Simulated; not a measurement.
SnBi5O2, before and after

The guess for SnBi5O2 was proposed by analogy with related compounds (P-3m1, No. 164). Its size is a guess.

start.cif

```cif
data_structure
_symmetry_space_group_name_H-M 'P 1'
_symmetry_Int_Tables_number 1
_cell_length_a 3.5000
_cell_length_b 3.5000
_cell_length_c 18.1000
_cell_angle_alpha 90.000
_cell_angle_beta 90.000
_cell_angle_gamma 120.000
_cell_volume 192.02
loop_
_atom_site_label
_atom_site_type_symbol
_atom_site_fract_x
_atom_site_fract_y
_atom_site_fract_z
_atom_site_occupancy
Sn1 Sn 0.00000 0.00000 0.00000 1
Bi1 Bi 0.66667 0.33333 0.19000 1
Bi2 Bi 0.33333 0.66667 0.81000 1
Bi3 Bi 0.33333 0.66667 0.34500 1
Bi4 Bi 0.00000 0.00000 0.50000 1
Bi5 Bi 0.66667 0.33333 0.65500 1
O1 O 0.33333 0.66667 0.05500 1
O2 O 0.66667 0.33333 0.94500 1
```

These are results of an electronic-structure code, DFT PBE, scalar-relativistic, plane waves, PAW, not measurements. Cutoff 420 eV, Gaussian smearing, Γ-centred meshes. Cell and atoms relax first on a coarse mesh, the cell is then made exact in the group found at 0.06 to 0.08 Å, and last on a converged mesh; the steps can't lower the symmetry of their start. No spin polarisation.

end.cif

```cif
data_structure
_symmetry_space_group_name_H-M 'P 1'
_symmetry_Int_Tables_number 1
_cell_length_a 3.4037
_cell_length_b 3.4037
_cell_length_c 20.4342
_cell_angle_alpha 90.000
_cell_angle_beta 90.000
_cell_angle_gamma 120.000
_cell_volume 205.02
loop_
_atom_site_label
_atom_site_type_symbol
_atom_site_fract_x
_atom_site_fract_y
_atom_site_fract_z
_atom_site_occupancy
Sn1 Sn 0.00000 0.00000 0.00000 1
Bi1 Bi 0.66667 0.33333 0.20803 1
Bi2 Bi 0.33333 0.66667 0.79197 1
Bi3 Bi 0.33333 0.66667 0.34848 1
Bi4 Bi 0.00000 0.00000 0.50000 1
Bi5 Bi 0.66667 0.33333 0.65152 1
O1 O 0.33333 0.66667 0.04718 1
O2 O 0.66667 0.33333 0.95282 1
```

The symmetry stays P-3m1 (No. 164). The volume per atom grows by 6.8 %, from 24.0 to 25.6 Å³. The shortest distance goes from 2.25 Å (Sn–O) to 2.19 Å (Sn–O). The ratio c/a of the conventional cell changes by a factor of 1.16.

```
Volume per atom                            : 25.6 Å³
Density                                    : 9.7 g/cm³
Energy over the elements                   : −0.38 eV/atom
Gap on the 12×12×2 mesh of the 8-atom cell : 0 eV (a metal)
```

Energies over the elements count from the elements' standard structures at the same level (O₂ as a molecule), with no fitted energy shifts. The references include grey tin.

The last run used Gaussian smearing of 0.10 eV. These runs have no spin–orbit coupling, which can matter for Bi. An odd number of electrons in the primitive cell allows no gap without spin; a larger cell or a magnetic state could open one. A later test with randomly moved atoms led to a structure 94 meV/atom lower, so this end is a saddle point or a shallow minimum. Another cell of the same search, in P-1, lies 94 meV/atom lower, so this cell isn't the stable form at this level.

Timing: 4 of the runs behind this (PBE cell relaxation; inputs of 8 atoms) needed 12 s to 3.5 min of wall time each, on one thread of AMD EPYC 9R45 (Zen 5). Launch command: `dft run input.yaml --threads 1 --pin off --max-ram 2560MiB --backend cpu --events-out ev --progress --plain --runs-dir out`. The hosts were shared, and the program was a development build.
